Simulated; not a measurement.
**Relaxing manganese (diamond)**

Computed with DFT, PBE, plane waves (420 eV) with PAW, scalar-relativistic.

k-point mesh 11×11×11, Fermi-Dirac smearing 0.05 eV, starting moments 3.00, -3.00 μB. Cell and atoms relax.

Starting structure:

```
CELL_PARAMETERS angstrom
0.00000 2.51257 2.51257
2.51257 0.00000 2.51257
2.51257 2.51257 0.00000
ATOMIC_POSITIONS crystal
Mn 0.12500 0.12500 0.12500
Mn 0.87500 0.87500 0.87500
```

Problem. What cell does the relaxation end in?

Solution. Fd-3m (spin ignored) with a = 5.135 Å; 16.93 Å³ per atom against 15.86 at the start (6.7 %).

Problem. How much energy does the relaxation gain?

Solution. 13.1 meV per atom.

Problem. Which magnetic state does it end in?

Solution. antiferromagnetic, largest moment 2.09 μB in the atomic sphere; moments 2.09, -2.09 μB.

Run time: the PBE relaxation behind this (2 atoms in its input) took 74 s of wall time on one thread of Intel Xeon Platinum 8259CL (Skylake/Cascade Lake). The host was shared, so the time is rough. The program was a development build.
